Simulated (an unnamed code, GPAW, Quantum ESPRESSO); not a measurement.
# Simulated XPS, UPS and emission spectra of Mg3Sb2

Wanted: projected DOS of Mg3Sb2, weighted into photoemission and X-ray emission spectra, at several levels of theory.

Method: DFT, PBE, plane-wave PAW, default files, scalar-relativistic, in the first sound run; inputs show where later runs differ, in the unnamed code, Quantum ESPRESSO 7.5 and GPAW 26.7.0.

Most raw output is cut from this account.

The database entry behind the starting cell differs from later determinations by our own check (about 0.5 % long), so it need not match the best structure at ambient conditions.

**1. Set-up**

The structure is trigonal, space group P-3m1 (No. 164). The conventional cell has a = 4.582 Å, b = 4.582 Å, c = 7.244 Å, α = 90.00°, β = 90.00°, γ = 120.00°. Nearest to Sb lie 7 Mg at 2.82 to 3.15 Å. Nearest to Mg lie 6 Sb at 3.15 Å. Mg has 4 Sb at 2.82 to 2.86 Å nearest. Farther neighbours are not listed.

**2. Self-consistent run, DOS and bands**

The base run gives the projected DOS, from which the spectra are built. The DOS is taken on a denser mesh than the density.

input.yaml

```yaml
crystal:
  lattice:
    - [4.582, 0.0, 0.0]
    - [-2.291, 3.9681284001, 0.0]
    - [0.0, 0.0, 7.244]
  atoms:
    - { symbol: Sb, position: [0.6666666667, 0.3333333333, 0.765] }
    - { symbol: Sb, position: [0.3333333333, 0.6666666667, 0.235] }
    - { symbol: Mg, position: [0.0, 0.0, 0.0] }
    - { symbol: Mg, position: [0.6666666667, 0.3333333333, 0.37] }
    - { symbol: Mg, position: [0.3333333333, 0.6666666667, 0.63] }
kpoints:
  mp_grid: { grid: [12, 12, 6] }
  band_path:
    path:
      - [[0.0, 0.0, 0.0], [0.5, 0.0, 0.0], [0.333333, 0.333333, 0.0], [0.0, 0.0, 0.0], [0.0, 0.0, 0.5], [0.5, 0.0, 0.5], [0.333333, 0.333333, 0.5], [0.0, 0.0, 0.5]]
      - [[0.5, 0.0, 0.5], [0.5, 0.0, 0.0]]
      - [[0.333333, 0.333333, 0.5], [0.333333, 0.333333, 0.0]]
    npoints: 10
scf:
  occupations: { method: fermi_dirac, width: 0.05 }
  n_extra_bands: 14
hamiltonian:
  xc: pbe
  pseudopotentials: { kind: paw }
output:
  forces: true
  stress: true
  dos:
    projected: true
    de: 0.05
    e_range: [-30, 12]
    nscf_kmesh: { grid: [18, 18, 8] }
  fatbands: true
```

Started as:

```
> dft run input.yaml --threads 4 --pin off --max-ram 12288MiB --backend cpu --events-out ev --progress --plain --runs-dir out
```

Wall time 22 s (4 threads of Intel Xeon Platinum 8375C at 2.90GHz (Ice Lake), shared host); peak memory 1.1 GiB; 81 s of CPU time.

This step gave:

* free energy: -18742.2410 eV
* energy at zero smearing: -18742.2408 eV
* smearing term TS: 5.09e-4 eV
* Fermi energy: 7.277 eV
* symmetry operations: 12
* pressure: 0.9030 GPa
* gap on the k-mesh: 0.2171 eV
* zero of energy: valence-band maximum
* share of occupied states in no projected shell: 0.0142 of the occupied states in the window
* gap on the path: 0.2936 eV
* least direct gap on the path: 1.169 eV
* valence top on path: 0 eV

The electronic bands at the labelled points (eV, zero at the valence-band maximum; v1 is the highest filled band, c1 the lowest empty one):

| point | v4 | v3 | v2 | v1 | c1 | c2 | c3 | c4 |
| --- | --- | --- | --- | --- | --- | --- | --- | --- |
| Γ | -1.03 | -0.31 | -0.31 | 0.00 | 1.17 | 1.35 | 3.16 | 3.16 |
| halfway | -2.39 | -1.75 | -0.64 | -0.52 | 1.27 | 2.36 | 2.85 | 3.33 |
| M | -3.13 | -2.19 | -2.15 | -0.82 | 0.56 | 2.07 | 2.15 | 2.91 |
| halfway | -3.02 | -2.96 | -2.11 | -1.70 | 0.80 | 2.18 | 3.38 | 3.92 |
| K | -3.50 | -2.46 | -2.46 | -2.42 | 0.29 | 4.25 | 4.51 | 4.51 |
| halfway | -3.08 | -1.87 | -1.10 | -0.81 | 1.65 | 2.76 | 2.85 | 3.36 |
| Γ | -1.03 | -0.31 | -0.31 | 0.00 | 1.17 | 1.35 | 3.16 | 3.16 |
| halfway | -0.94 | -0.94 | -0.42 | -0.42 | 1.50 | 1.97 | 2.95 | 2.95 |
| A | -0.77 | -0.77 | -0.60 | -0.60 | 1.88 | 1.96 | 2.85 | 2.85 |
| halfway | -1.94 | -1.63 | -1.28 | -1.22 | 1.06 | 2.02 | 3.42 | 3.56 |
| L | -1.67 | -1.64 | -1.60 | -1.46 | 0.52 | 1.43 | 1.85 | 2.40 |
| halfway | -2.89 | -2.63 | -1.13 | -1.05 | 1.34 | 1.69 | 2.83 | 2.91 |
| H | -3.80 | -3.29 | -0.94 | -0.94 | 1.96 | 1.96 | 2.50 | 2.66 |
| halfway | -2.03 | -2.00 | -1.52 | -1.44 | 1.74 | 2.71 | 3.09 | 3.58 |
| A | -0.77 | -0.77 | -0.60 | -0.60 | 1.88 | 1.96 | 2.85 | 2.85 |
| jump to L | -1.67 | -1.64 | -1.60 | -1.46 | 0.52 | 1.43 | 1.85 | 2.40 |
| halfway | -2.57 | -2.05 | -1.48 | -1.12 | 0.45 | 1.28 | 2.75 | 3.51 |
| M | -3.13 | -2.19 | -2.15 | -0.82 | 0.56 | 2.07 | 2.15 | 2.91 |
| jump to H | -3.80 | -3.29 | -0.94 | -0.94 | 1.96 | 1.96 | 2.50 | 2.66 |
| halfway | -3.93 | -2.83 | -1.69 | -1.69 | 1.03 | 3.05 | 3.05 | 4.08 |
| K | -3.50 | -2.46 | -2.46 | -2.42 | 0.29 | 4.25 | 4.51 | 4.51 |

Of the projections kept (Sb s, Sb p, Mg s, not projected), the largest for each band there; the rest of the weight can lie on other orbitals:

| point | v4 | v3 | v2 | v1 | c1 | c2 | c3 | c4 |
| --- | --- | --- | --- | --- | --- | --- | --- | --- |
| Γ | Sb p 0.94 | Sb p 0.97 | Sb p 0.97 | Sb p 0.94 | Mg s 0.54 | Mg s 0.73 | not projected 0.99 | not projected 0.99 |
| M | Sb p 0.90 | Sb p 0.95 | Sb p 0.65 | Sb p 0.97 | Mg s 0.59 | not projected 0.40 | not projected 0.72 | not projected 1.00 |
| K | Sb p 0.64 | Sb p 0.87 | Sb p 0.87 | Sb p 0.95 | Mg s 0.46 | not projected 0.71 | Mg s 0.44 | Mg s 0.44 |
| Γ | Sb p 0.94 | Sb p 0.97 | Sb p 0.97 | Sb p 0.94 | Mg s 0.54 | Mg s 0.73 | not projected 0.99 | not projected 0.99 |
| A | Sb p 0.94 | Sb p 0.94 | Sb p 0.98 | Sb p 0.98 | not projected 0.57 | Mg s 0.65 | not projected 0.99 | not projected 0.99 |
| L | Sb p 0.95 | Sb p 0.92 | Sb p 0.76 | Sb p 0.94 | Mg s 0.72 | not projected 0.96 | Mg s 0.52 | not projected 0.94 |

The DOS has structure finer than the step of the table below, so its rows give means over 2 eV, whole bins alone (the curve runs from -29.6 to 6.38 eV). Peaks (eV: height): total -28.1: 200; Sb 5p -4.2: 3.06, -3.6: 1.98, -1.0: 4.18; Sb 5s -8.7: 6.28; Mg 3s -4.2: 1.21, 1.0: 0.927, 1.7: 0.969, 2.5: 0.903; Mg 3p* 3.2: 3.47, 4.2: 2.90, 5.2: 3.01, 5.6: 3.24.

* holds the states left over by the projection beside any projected weight of its own. DOS against E, zero at the valence-band maximum; means over each step; values in states/eV/cell:

| E (eV) | total | Sb 5p | Sb 5s | Mg 3s | Mg 3p* | Sb 4d |
| --- | --- | --- | --- | --- | --- | --- |
| -28 | 10.00 | 1.9e-4 | 1.2e-5 | 0.00263 | 3.4e-5 | 10.00 |
| -26 | 0 | 0 | 0 | 0 | 0 | 0 |
| -24 | 0 | 0 | 0 | 0 | 0 | 0 |
| -22 | 0 | 0 | 0 | 0 | 0 | 0 |
| -20 | 0 | 0 | 0 | 0 | 0 | 0 |
| -18 | 0 | 0 | 0 | 0 | 0 | 0 |
| -16 | 0 | 0 | 0 | 0 | 0 | 0 |
| -14 | 0 | 0 | 0 | 0 | 0 | 0 |
| -12 | 0 | 0 | 0 | 0 | 0 | 0 |
| -10 | 1.09 | 0.0186 | 0.805 | 0.261 | 0.00453 | 0 |
| -8 | 0.911 | 0.0112 | 0.840 | 0.0514 | 0.00800 | 0 |
| -6 | 0 | 0 | 0 | 0 | 0 | 0 |
| -4 | 2.16 | 1.49 | 0.110 | 0.525 | 0.0343 | 5.1e-4 |
| -2 | 3.11 | 2.66 | 0.0631 | 0.217 | 0.175 | 5.0e-4 |
| 0 | 1.04 | 0.725 | 0.0153 | 0.206 | 0.0976 | 3.5e-4 |
| 2 | 2.48 | 0.311 | 0.0841 | 0.751 | 1.33 | 8.7e-4 |
| 4 | 3.37 | 0.307 | 0.0420 | 0.430 | 2.59 | 4.2e-4 |

Sums over each group's atoms; a table of it gives point samples, which can step over narrow peaks. Table of DOS of the group by E, zero at the valence-band maximum; values in states/eV:

| E (eV) | Sb1: Sb 5p | Sb1: Sb 5s | Mg4: Mg 3s | Mg3: Mg 3s | Sb1: Sb 4d |
| --- | --- | --- | --- | --- | --- |
| -29 | 0 | 0 | 0 | 0 | 0 |
| -28 | 2.5e-4 | 1.6e-5 | 0.00255 | 9.6e-4 | 13.3 |
| -27 | 0 | 0 | 0 | 0 | 0 |
| -26 | 0 | 0 | 0 | 0 | 0 |
| -25 | 0 | 0 | 0 | 0 | 0 |
| -24 | 0 | 0 | 0 | 0 | 0 |
| -23 | 0 | 0 | 0 | 0 | 0 |
| -22 | 0 | 0 | 0 | 0 | 0 |
| -21 | 0 | 0 | 0 | 0 | 0 |
| -20 | 0 | 0 | 0 | 0 | 0 |
| -19 | 0 | 0 | 0 | 0 | 0 |
| -18 | 0 | 0 | 0 | 0 | 0 |
| -17 | 0 | 0 | 0 | 0 | 0 |
| -16 | 0 | 0 | 0 | 0 | 0 |
| -15 | 0 | 0 | 0 | 0 | 0 |
| -14 | 0 | 0 | 0 | 0 | 0 |
| -13 | 0 | 0 | 0 | 0 | 0 |
| -12 | 0 | 0 | 0 | 0 | 0 |
| -11 | 0 | 0 | 0 | 0 | 0 |
| -10 | 0.00707 | 0.387 | 0.187 | 0.0872 | 0 |
| -9 | 0.0630 | 3.92 | 0.424 | 0.0974 | 3.7e-4 |
| -8 | 0 | 0 | 0 | 0 | 0 |
| -7 | 0 | 0 | 0 | 0 | 0 |
| -6 | 0 | 0 | 0 | 0 | 0 |
| -5 | 0 | 0 | 0 | 0 | 0 |
| -4 | 2.08 | 0.165 | 0.487 | 0.237 | 7.0e-4 |
| -3 | 1.62 | 0.118 | 0.235 | 0.106 | 5.9e-4 |
| -2 | 2.79 | 0.0585 | 0.149 | 0.0681 | 5.5e-4 |
| -1 | 3.73 | 0.0243 | 0.0645 | 0.0329 | 2.8e-4 |
| 0 | 0.0374 | 2.1e-4 | 2.1e-4 | 1.5e-5 | 0 |
| 1 | 0.288 | 0.0440 | 0.255 | 0.605 | 0.00127 |
| 2 | 0.251 | 0.100 | 0.435 | 0.196 | 6.6e-4 |
| 3 | 0.350 | 0.0639 | 0.483 | 0.0812 | 6.4e-4 |
| 4 | 0.330 | 0.0466 | 0.329 | 0.122 | 4.1e-4 |
| 5 | 0.293 | 0.0308 | 0.283 | 0.122 | 2.9e-4 |
| 6 | 0.172 | 0.0186 | 0.177 | 0.0706 | 1.8e-4 |

Simulated valence spectra by photon energy, shown to 13 eV, since a deeper line would dwarf them at some energies; the 100 % can be that line's tail at the edge; this run's widths, added to any smearing of the DOS itself: Gaussian 0.15 eV, Lorentzian 0.05 eV plus 0.08 an eV of depth. The intensity by binding energy, zero at the valence-band maximum; values in % of the maximum within 13 eV:

| binding energy (eV) | 21.2 eV | 40.8 eV | 1486.7 eV | 5414.7 eV | 5950 eV |
| --- | --- | --- | --- | --- | --- |
| -1.0 | 1.05 | 1.18 | 3.11 | 1.50 | 1.41 |
| -0.5 | 1.67 | 1.81 | 3.80 | 2.02 | 1.90 |
| 0.0 | 4.65 | 4.76 | 6.80 | 4.35 | 4.12 |
| 0.5 | 37.6 | 36.9 | 38.7 | 29.4 | 28.0 |
| 1.0 | 95.6 | 95.1 | 95.4 | 74.0 | 70.6 |
| 1.5 | 84.1 | 85.8 | 85.8 | 66.4 | 63.4 |
| 2.0 | 75.0 | 78.0 | 78.2 | 60.6 | 57.9 |
| 2.5 | 58.5 | 63.0 | 63.9 | 49.5 | 47.3 |
| 3.0 | 48.0 | 54.6 | 55.8 | 43.3 | 41.5 |
| 3.5 | 43.1 | 51.8 | 53.1 | 41.3 | 39.6 |
| 4.0 | 52.9 | 64.7 | 63.5 | 48.7 | 46.7 |
| 4.5 | 36.4 | 45.6 | 44.1 | 32.7 | 31.2 |
| 5.0 | 8.52 | 10.9 | 13.4 | 9.19 | 8.78 |
| 5.5 | 3.14 | 4.32 | 7.91 | 5.02 | 4.81 |
| 6.0 | 1.77 | 2.81 | 7.01 | 4.43 | 4.27 |
| 6.5 | 1.20 | 2.41 | 7.31 | 4.89 | 4.75 |
| 7.0 | 0.920 | 2.61 | 8.61 | 6.37 | 6.24 |
| 7.5 | 0.814 | 3.61 | 11.7 | 9.91 | 9.78 |
| 8.0 | 0.915 | 6.79 | 20.5 | 19.9 | 19.8 |
| 8.5 | 1.64 | 18.9 | 53.3 | 57.7 | 57.7 |
| 9.0 | 2.87 | 34.1 | 89.3 | 98.6 | 98.6 |
| 9.5 | 2.47 | 24.1 | 58.1 | 61.6 | 61.5 |
| 10.0 | 1.45 | 12.6 | 30.6 | 29.9 | 29.7 |
| 10.5 | 0.687 | 5.35 | 16.1 | 13.5 | 13.3 |
| 11.0 | 0.400 | 2.68 | 11.0 | 7.57 | 7.39 |
| 11.5 | - | 1.64 | 9.13 | 5.23 | 5.04 |
| 12.0 | - | 1.13 | 8.40 | 4.09 | 3.90 |
| 12.5 | - | 0.832 | 8.16 | 3.48 | 3.27 |

Maxima picked by a test of local sharpness, so broad peaks and shoulders can be missing; peaks within 0.45 eV of a curve's cut are left out. Valence peaks, by row:

| photon energy (eV) | binding energy (eV) | height (% of the maximum within 13 eV) | main shell | its share (%) |
| --- | --- | --- | --- | --- |
| 21.2 | 4.148 | 55.59 | Sb 5p | 95.3 |
| 21.2 | 1.098 | 100 | Sb 5p | 99.34 |
| 40.8 | 8.998 | 34.25 | Sb 5s | 76.79 |
| 40.8 | 4.148 | 68.34 | Sb 5p | 73.36 |
| 40.8 | 1.098 | 100 | Sb 5p | 94 |
| 1487 | 28.15 | 1193 | Sb 4d | 99.99 |
| 1487 | 8.948 | 90.41 | Sb 5s | 90.82 |
| 1487 | 4.148 | 65.96 | Sb 5p | 76.56 |
| 1487 | 1.098 | 100 | Sb 5p | 94.69 |
| 5415 | 28.15 | 293.6 | Sb 4d | 99.97 |
| 5415 | 8.948 | 100 | Sb 5s | 96.7 |
| 5415 | 4.098 | 50.22 | Sb 5p | 78.81 |
| 5415 | 1.098 | 77.59 | Sb 5p | 96.05 |
| 5950 | 28.15 | 255 | Sb 4d | 99.97 |
| 5950 | 8.948 | 100 | Sb 5s | 96.98 |
| 5950 | 4.098 | 48.09 | Sb 5p | 78.5 |
| 5950 | 1.098 | 74.02 | Sb 5p | 96.01 |

Shapes are the site's partial DOS without matrix elements, which overweights lines from ligand s bands. Table of intensity, Mg L2,3 by emission energy less the core level's binding energy, zero at the valence-band maximum; read off at these points:

| emission energy less the core level's binding energy (eV) | intensity, Mg L2,3 (% of the unpolarised maximum) |
| --- | --- |
| -29.0 | 0.177 |
| -28.0 | 0.252 |
| -27.0 | 0.156 |
| -26.0 | 0.103 |
| -25.0 | 0.0885 |
| -24.0 | 0.0873 |
| -23.0 | 0.0925 |
| -22.0 | 0.102 |
| -21.0 | 0.116 |
| -20.0 | 0.134 |
| -19.0 | 0.159 |
| -18.0 | 0.193 |
| -17.0 | 0.241 |
| -16.0 | 0.311 |
| -15.0 | 0.419 |
| -14.0 | 0.603 |
| -13.0 | 0.956 |
| -12.0 | 1.80 |
| -11.0 | 4.95 |
| -10.0 | 28.4 |
| -9.3 | 46.9 |
| -9.0 | 41.1 |
| -8.0 | 6.85 |
| -7.0 | 2.94 |
| -6.0 | 3.33 |
| -5.0 | 16.8 |
| -4.2 | 99.2 |
| -4.0 | 91.3 |
| -3.0 | 49.9 |
| -2.0 | 31.6 |
| -1.0 | 15.3 |
| 0.0 | 1.12 |
| 1.0 | 0.588 |

Window up to 6.4 eV. Shell moments, by row:

| element | shell | occupied states an atom | centre of occupied part (eV) | rms width of occupied part (eV) | centre up to the window's top (eV) | rms width up to the window's top (eV) |
| --- | --- | --- | --- | --- | --- | --- |
| Sb | 5s | 1.822 | -8.499 | 1.81 | -7.612 | 3.532 |
| Sb | 5p | 4.856 | -2.371 | 1.331 | -1.534 | 2.442 |
| Sb | 4d | 9.998 | -28.15 | 0.267 | -28.14 | 0.4876 |
| Mg | 3s | 0.7111 | -5.22 | 3.074 | -0.377 | 4.579 |
| Mg | 3p* | 0.1714 | -2.272 | 1.799 | 3.876 | 1.911 |

The broadened DOS, unweighted empty DOS by E, zero at the valence-band maximum; read off at these points:

| E (eV) | broadened DOS, unweighted empty DOS (states/eV/cell) |
| --- | --- |
| -0.97 | 0 |
| -0.77 | 0 |
| -0.57 | 4.8e-6 |
| -0.47 | 3.3e-5 |
| -0.27 | 9.0e-4 |
| -0.07 | 0.0117 |
| 0.03 | 0.0328 |
| 0.13 | 0.0782 |
| 0.33 | 0.290 |
| 0.43 | 0.462 |
| 0.63 | 0.873 |
| 0.83 | 1.23 |
| 1.03 | 1.43 |
| 1.23 | 1.57 |
| 1.43 | 1.82 |
| 1.53 | 1.99 |
| 1.73 | 2.26 |
| 1.93 | 2.34 |
| 2.13 | 2.42 |
| 2.33 | 2.73 |
| 2.43 | 2.96 |
| 2.63 | 3.34 |
| 2.83 | 3.54 |
| 3.03 | 3.69 |
| 3.13 | 3.73 |
| 3.23 | 3.72 |
| 3.33 | 3.64 |
| 3.53 | 3.42 |
| 3.73 | 3.37 |
| 3.93 | 3.46 |
| 4.13 | 3.44 |
| 4.33 | 3.22 |
| 4.43 | 3.10 |
| 4.63 | 3.02 |
| 4.83 | 3.18 |
| 5.03 | 3.40 |
| 5.23 | 3.47 |
| 5.33 | 3.47 |
| 5.53 | 3.51 |
| 5.73 | 3.47 |

The spectra weight each projected shell by its atomic cross section (Dirac–Hartree–Slater) and angular factor, for unpolarised light with the analyser at 90° from the beam. Broadening, on top of any smearing of the DOS itself: a Gaussian of 0.15 eV and a Lorentzian of 0.05 eV plus 0.08 times the binding energy (full widths), Fermi edge at 20 K. Curves are cut 10 eV under the photon energy, above any shell that the free atom's threshold puts out of reach, or at the lower edge of the window: 11.2 eV at 21.2 eV, 27.1 eV at 40.8 eV, 29.6 eV at 1486.7 eV, 29.6 eV at 5414.7 eV and 29.6 eV at 5950 eV. A star in tables and legends marks shells that hold the states left over by the projection (1.4 % of the filled ones), a stand-in for orbitals that the files don't project on. Dipole terms alone, which is rough above 3 keV; no background, satellites or final-state effects.

How the area divides among the shells (%):

| shell | 21.2 eV | 40.8 eV | 1486.7 eV | 5414.7 eV | 5950 eV |
| --- | --- | --- | --- | --- | --- |
| Sb 5s | 0.4 | 13.3 | 3.8 | 14.1 | 15.6 |
| Sb 5p | 96.8 | 71.7 | 6.7 | 16.5 | 17.4 |
| Sb 4d | 0.0 | 0.0 | 89.0 | 68.6 | 66.1 |
| Mg 3s | 2.7 | 13.4 | 0.6 | 0.8 | 0.8 |
| Mg 3p* | 0.1 | 1.5 | 0.0 | 0.0 | 0.0 |

Cross sections used, in Mb an electron:

| shell | 21.2 eV | 40.8 eV | 1486.7 eV | 5414.7 eV | 5950 eV |
| --- | --- | --- | --- | --- | --- |
| Sb 5s | 0.016 | 0.051 | 7.3e-4 | 6.4e-5 | 5.3e-5 |
| Sb 5p | 0.97 | 0.11 | 5.0e-4 | 3.0e-5 | 2.4e-5 |
| Sb 4d | - | - | 0.0043 | 8.5e-5 | 6.1e-5 |
| Mg 3s | 0.12 | 0.085 | 1.8e-4 | 6.3e-6 | 4.8e-6 |
| Mg 3p* | 0.039 | 0.047 | 1.3e-5 | 1.3e-7 | 9.1e-8 |

**3. With spin–orbit coupling**

This step: DFT, PBE, plane-wave PAW, default files, with spin-orbit coupling (unnamed code).

Spin–orbit coupling splits and shifts levels of heavy atoms, so the bands are solved again with spinors.

Edit input.yaml of step 2 so:

```diff
@@ -21,6 +21,6 @@
   occupations: { method: fermi_dirac, width: 0.05 }
-  n_extra_bands: 14
+  n_extra_bands: 28
 hamiltonian:
   xc: pbe
-  pseudopotentials: { kind: paw }
+  pseudopotentials: { kind: paw_fr }
 output:
@@ -33,2 +33,6 @@
     nscf_kmesh: { grid: [18, 18, 8] }
+    method: { smearing: { sigma: 0.08, scheme: gaussian } }
   fatbands: true
+magnetization:
+  noncollinear: true
+  spin_orbit: true
```

Run time: 3.1 min. Hardware: 4 threads; peak memory 3 GiB; 12 min of CPU time.

Numbers from this step:

```yaml
free_energy: -18747.1870 eV
energy_at_zero_smearing: -18747.1865 eV
smearing_term_ts: 0.001033 eV
fermi_energy: 7.335 eV
pressure: 0.9067 GPa
gap_on_the_k_mesh: 0.08755 eV
share_of_occupied_states_in_no_projected_shell: 0.0143 of the occupied states in the window
gap_on_the_path: 0.1617 eV
least_direct_gap_on_the_path: 1.044 eV
```

Electronic bands along the path, in eV, zero at the valence-band maximum; v1 is the highest filled band, c1 the lowest empty one:

| point | v4 | v3 | v2 | v1 | c1 | c2 | c3 | c4 |
| --- | --- | --- | --- | --- | --- | --- | --- | --- |
| Γ | -0.24 | -0.24 | 0.00 | 0.00 | 1.04 | 1.04 | 1.22 | 1.22 |
| halfway | -0.89 | -0.89 | -0.54 | -0.54 | 1.14 | 1.14 | 2.23 | 2.23 |
| M | -2.31 | -2.31 | -0.95 | -0.95 | 0.43 | 0.43 | 1.94 | 1.94 |
| halfway | -2.28 | -2.28 | -1.80 | -1.80 | 0.67 | 0.67 | 2.04 | 2.04 |
| K | -2.58 | -2.58 | -2.45 | -2.45 | 0.16 | 0.16 | 4.08 | 4.08 |
| halfway | -1.31 | -1.31 | -0.87 | -0.87 | 1.52 | 1.52 | 2.62 | 2.62 |
| Γ | -0.24 | -0.24 | 0.00 | 0.00 | 1.04 | 1.04 | 1.22 | 1.22 |
| halfway | -0.70 | -0.70 | -0.34 | -0.34 | 1.37 | 1.37 | 1.85 | 1.85 |
| A | -0.71 | -0.71 | -0.53 | -0.53 | 1.75 | 1.75 | 1.83 | 1.83 |
| halfway | -1.39 | -1.39 | -1.31 | -1.31 | 0.93 | 0.93 | 1.89 | 1.89 |
| L | -1.62 | -1.62 | -1.51 | -1.51 | 0.39 | 0.39 | 1.30 | 1.30 |
| halfway | -1.29 | -1.29 | -1.16 | -1.16 | 1.21 | 1.21 | 1.56 | 1.56 |
| H | -1.13 | -1.13 | -1.02 | -1.02 | 1.82 | 1.82 | 1.83 | 1.83 |
| halfway | -1.69 | -1.69 | -1.51 | -1.51 | 1.60 | 1.60 | 2.57 | 2.57 |
| A | -0.71 | -0.71 | -0.53 | -0.53 | 1.75 | 1.75 | 1.83 | 1.83 |
| jump to L | -1.62 | -1.62 | -1.51 | -1.51 | 0.39 | 0.39 | 1.30 | 1.30 |
| halfway | -1.66 | -1.66 | -1.21 | -1.21 | 0.32 | 0.32 | 1.15 | 1.15 |
| M | -2.31 | -2.31 | -0.95 | -0.95 | 0.43 | 0.43 | 1.94 | 1.94 |
| jump to H | -1.13 | -1.13 | -1.02 | -1.02 | 1.82 | 1.82 | 1.83 | 1.83 |
| halfway | -1.86 | -1.86 | -1.79 | -1.79 | 0.90 | 0.90 | 2.89 | 2.89 |
| K | -2.58 | -2.58 | -2.45 | -2.45 | 0.16 | 0.16 | 4.08 | 4.08 |

Of the projections kept (Sb s, Sb p, Mg s, not projected), the largest for each band there; the rest of the weight can lie on other orbitals:

| point | v4 | v3 | v2 | v1 | c1 | c2 | c3 | c4 |
| --- | --- | --- | --- | --- | --- | --- | --- | --- |
| Γ | Sb p 0.97 | Sb p 0.97 | Sb p 0.94 | Sb p 0.94 | Mg s 0.54 | Mg s 0.54 | Mg s 0.72 | Mg s 0.72 |
| M | Sb p 0.66 | Sb p 0.66 | Sb p 0.96 | Sb p 0.96 | Mg s 0.59 | Mg s 0.59 | not projected 0.40 | not projected 0.40 |
| K | Sb p 0.86 | Sb p 0.86 | Sb p 0.92 | Sb p 0.92 | Mg s 0.46 | Mg s 0.46 | not projected 0.68 | not projected 0.68 |
| Γ | Sb p 0.97 | Sb p 0.97 | Sb p 0.94 | Sb p 0.94 | Mg s 0.54 | Mg s 0.54 | Mg s 0.72 | Mg s 0.72 |
| A | Sb p 0.93 | Sb p 0.93 | Sb p 0.98 | Sb p 0.98 | not projected 0.57 | not projected 0.57 | Mg s 0.65 | Mg s 0.65 |
| L | Sb p 0.81 | Sb p 0.81 | Sb p 0.94 | Sb p 0.94 | Mg s 0.72 | Mg s 0.72 | not projected 0.96 | not projected 0.96 |

Side by side:

| quantity | this run | base run | difference |
| --- | --- | --- | --- |
| gap on the path (eV) | 0.1617 | 0.2936 | -0.132 |
| least direct gap on the path (eV) | 1.0436 | 1.1691 | -0.125 |
| gap on the k-mesh (eV) | 0.087545 | 0.21707 | -0.130 |

The two runs differ clearly in the gap on the k-mesh: 0.0875 eV against 0.217 eV.

[end of part 1 of 3]

[Logs are printed without paths, hosts, clocks, repeated set-up lines and the standing remarks that a program may print on its own settings, such as how far it seeks lower states.]

[Hosts, paths, dates, database ids (printed as entryN), source tags and the programs' standing remarks are cut or masked in the printed files.]

[Maps of the electrostatic potential energy from the unnamed code leave out the sawtooth potential of an applied field or a dipole correction, so their vacuum need not be flat; work functions include it.]

[Peak lists hold at most the 14 tallest peaks of each spectrum; further lines can be left out.]
